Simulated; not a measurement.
input.yaml

```yaml
crystal:
  lattice:
    - [0.0, 2.107537459, 2.107537459]
    - [2.107537459, 0.0, 2.107537459]
    - [2.107537459, 2.107537459, 0.0]
  atoms:
    - { symbol: Nb, position: [0.0, 0.0, 0.0] }
hamiltonian:
  xc: blyp
  pseudopotentials:
    kind: paw
    paw:
      Nb: "pseudopotentials/Nb.paw"
basis:
  ecutwfc: 420
  fft_grid_basis: typed
kpoints:
  mp_grid: { grid: [14, 14, 14], shift: [0, 0, 0] }
magnetization:
  spin_polarized: false
scf:
  occupations: { method: fermi_dirac, width: 0.1 }
  lower_state_search: "off"
output:
  stress: true
```

Output

```
Engine: dft, aarch64-unknown-linux-gnu
Pseudopotentials: kind: paw
Pseudopotential: Nb, paw, valence charge 13, recommended cutoff 420 eV (normal) 
Functional definition: BLYP
  parameter beta = 0.0042
  parameter a = 0.04918
  parameter b = 0.132
  parameter c = 0.2533
  parameter d = 0.349
  exchange = b88_x(beta = beta)
  correlation = lyp_c(a = a, b = b, c = c, d = d)
Crystal: 1 atoms, lattice volume = 18.722 Å³
Basis set: ecut = 420 eV, 339 PW (Γ), exchange–correlation on 40×40×40 points (8 copies of the dense FFT grid, shifted against one another)
Bands: 11, of which v1, the nominal top of the filled ones, is band 7 counted from 1 (6 counted from 0)
Symmetry: 48 space group operations
Space group: Fm-3m (ITA 225), of the structure as read, at distance tolerance 2.7e-5 Å
k-points: 104 of 2744
Non-local potential: Nb, projectors of the file, l = 0: 3, l = 1: 2, l = 2: 2, l = 3: 1
PAW form: soft (Blöchl's): semilocal exchange-correlation on the pseudo side does not see the compensation charge
PAW frozen core: Nb, regenerated for the run's functional, and the local potential with it (the file was generated under x = pbe(κ = 0.804, μ = 0.2195149727645171), c = pbe(β = 0.06672455060314922))
PAW one-centre angular grid: Nb, 590 points (default); XC on 64 Gauss nodes
Initial density: superposition of atomic densities (neutral atoms: chi_scale 0, normalization atom), corrected by the library's trained network
Initial wavefunctions: pseudopotential atomic-orbital guess
Functional: x = b88, c = lyp
SCF iter   1: F=—  HF=-4564.822302 eV  |F-HF|=—  |Δ(HF+E_count)|=         —  Δρ=9.39e-3  dr2=1.90e-2  ethr=1.77e-3  ⟨swp⟩=5.0  Hψ=6735  notcnv=0
SCF iter   2: F=—  HF=-4564.816622 eV  |F-HF|=—  |Δ(HF+E_count)|=   5.68e-3  Δρ=2.40e-3  dr2=4.36e-4  ethr=1.46e-4  ⟨swp⟩=3.0  Hψ=2858  notcnv=0
SCF iter   3: F=—  HF=-4564.817047 eV  |F-HF|=—  |Δ(HF+E_count)|=   4.24e-4  Δρ=1.13e-3  dr2=8.19e-5  ethr=3.35e-6  ⟨swp⟩=2.3  Hψ=1353  notcnv=0
SCF iter   4: F=—  HF=-4564.817191 eV  |F-HF|=—  |Δ(HF+E_count)|=   1.44e-4  Δρ=4.11e-5  dr2=9.53e-8  ethr=7.69e-10  ⟨swp⟩=3.6  Hψ=4842  notcnv=0
iter 5 did not close the SCF: its close was put off for the readings that it lacked (scf_convergence_deferred on its scf_iter line)
SCF iter   5: F=-4564.817191 eV  HF=-4564.817191 eV  |F-HF|=7.81e-10  |Δ(HF+E_count)|=   3.69e-7  Δρ=4.02e-6  dr2=1.33e-9  ethr=7.33e-10  ⟨swp⟩=2.3  Hψ=1803  notcnv=0  defer=3
SCF iter   6: F=-4564.817191 eV  HF=-4564.817191 eV  |F-HF|=3.82e-11  |Δ(HF+E_count)|=   1.36e-9  Δρ=4.47e-7  dr2=1.14e-11  ethr=1.02e-11  ⟨swp⟩=1.3  Hψ=3442  notcnv=0
SCF 1 converged in 6 iterations: F = -4564.817191 eV  dr2 = 1.14e-11
SCF converged after 6 iterations
Free energy (F): -4564.817191 eV
Harris-Foulkes:  -4564.817191 eV  (|F-HF|=3.82e-11)
Internal energy: -4564.765456 eV  (E = F + TS)
E sigma→0 (E₀):  -4564.791324 eV
Entropy (-TS):   -0.051735 eV (-51.735 meV/atom)
Fermi energy:    17.881424 eV
--- Per-component energies (eV) ---
  E_band       = -71.051585
  E_kinetic    = 395.181958
  E_local      = -719.510099  (includes V_loc(G=0)·N_el)
  E_nonlocal   = 120.386681
  E_hartree    = 224.572259
  E_xc         = -172.370353
  E_vxc        = -208.696322  (∫ρ·V_xc dr)
  E_paw        = -3089.595832  (= ΣΔE_a)
  E_vpaw       = -107.558319  (= ΣTr[D̂ρ^β])
  E_aug_tail   = 0.000010  (compensation charges beyond the density's cutoff)
  E_ewald      = -1323.516884
  E_core_change = 0.086803  (= ΣΔE_core)
  E_smearing   = -0.051735  (= −TS)
  E_closure    = 0.000000  (closes the sum)
  Σ components = -4564.817191   (vs F -4564.817191, Δ=0.00e0)
--- Stress (GPa, compression-positive) ---
        6.343397      -0.000000      -0.000000
        0.000000       6.343397       0.000000
        0.000000      -0.000000       6.343397
  P = ⅓ Tr σ = 6.3434 GPa (63.434 kbar)
```

Time and hardware: the BLYP equation of state behind this took 1 s of wall time on 2 threads (processor not recorded). The program was a development build.
